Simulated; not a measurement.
# ZnSe (wurtzite) under strain

ZnSe (wurtzite), relaxed with r2SCAN in a PAW code. The symmetry is P6_3mc (No. 186, hexagonal); a = 4.000 Å, c = 6.569 Å in the conventional setting, 22.75 Å³ an atom. Zn has 4 Se at 2.45–2.46 Å; Se has 4 Zn at 2.45–2.46 Å.

The axes x, y and z are those of this cell:
```yaml
crystal:
  lattice:
    - [3.99978, 0.00000, 0.00000]
    - [-1.99989, 3.46391, 0.00000]
    - [0.00000, 0.00000, 6.56950]
  atoms:
    - { symbol: Zn, position: [0.33333, 0.66667, 0.00047] }
    - { symbol: Zn, position: [0.66667, 0.33333, 0.50047] }
    - { symbol: Se, position: [0.33333, 0.66667, 0.37453] }
    - { symbol: Se, position: [0.66667, 0.33333, 0.87453] }
```

Unstrained: With PBE the gap is 1.333 eV and direct, at Γ. With r2SCAN the gap is 1.920 eV and direct, at Γ. HSE06 gives a direct gap of 2.461 eV at Γ. Meshes: PBE 12×12×4, r2SCAN 12×12×4, HSE06 6×6×4. Strains are changes of length per length. After each strain the atoms were relaxed again with r2SCAN within the symmetry that the strain leaves, so tilts or polar shifts that break it weren't tested; points keep the names that they have in the unstrained zone. The values are computed, spin-unpolarised, and not measurements.

Changes of the least gap in eV (an overlap counts as a negative gap):

| strain | volume change (%) | space group | PBE | r2SCAN | HSE06 | energy rise, r2SCAN (meV/atom) |
| --- | --- | --- | --- | --- | --- | --- |
| uniaxial -2.0 % along z | -2.0 | P6_3mc | +0.119 | +0.127 | +0.130 | 3.8 |
| uniaxial -5.0 % along x | -5.0 | Cmc2_1 | -0.040 | -0.040 | -0.036 | 20.3 |
| epitaxial -2.0 % in the xy plane, free normal strain +1.21 % | -2.8 | P6_3mc | +0.002 | -0.001 | +0.003 | 7.8 |
| epitaxial -2.5 % in the xy plane, free normal strain +1.51 % | -3.5 | P6_3mc | -0.008 | -0.013 | -0.008 | 12.4 |

Uniaxial -2.0 % along z, other directions held. HSE06: the gap goes from 2.461 to 2.591 eV (+0.130 eV); with r2SCAN the top three valence levels at Γ, grouped 2+1 from the top over 91 meV, become 1+2 over 17 meV. Stress change with r2SCAN, compression positive: xx +0.79, yy +0.79, zz +2.66 GPa.

Uniaxial -5.0 % along x, other directions held. HSE06: the gap goes from 2.461 to 2.425 eV (-0.036 eV). Stress change with r2SCAN, compression positive: xx +5.96, yy +2.77, zz +2.09 GPa.

Epitaxial -2.0 % in the xy plane, free normal strain +1.21 %. HSE06: the gap goes from 2.461 to 2.464 eV (+0.003 eV); with r2SCAN the top three valence levels at Γ, grouped 2+1 from the top over 91 meV, become 2+1 over 306 meV. Stress change with r2SCAN, compression positive: xx +2.85, yy +2.85, zz -0.02 GPa.

Epitaxial -2.5 % in the xy plane, free normal strain +1.51 %. HSE06: the gap goes from 2.461 to 2.453 eV (-0.008 eV); with r2SCAN the top three valence levels at Γ, grouped 2+1 from the top over 91 meV, become 2+1 over 369 meV. Stress change with r2SCAN, compression positive: xx +3.62, yy +3.62, zz -0.03 GPa.

The runs are scalar-relativistic, without spin-orbit coupling.

The meshes of the hybrids are coarse, so their gaps aren't converged to the digits shown.

The splittings at Γ are without spin-orbit coupling, which regroups them where it is of like size or larger.

Wall times with 4 atoms in the input: PBE single point (5 runs), 8 to 18 s each; r2SCAN single point (5 runs), 18 to 36 s each; HSE06 single point (5 runs), 3.7 to 4.7 min each. They ran on 2 threads of Intel Xeon Platinum 8259CL (Skylake/Cascade Lake). Launch command: `dft run input.yaml --threads 2 --pin off --max-ram 2211MiB --backend cpu --events-out ev --progress --plain --runs-dir out`. The times give a sense of scale, and aren't a controlled comparison. The hosts were shared with other jobs. The program was a development build.
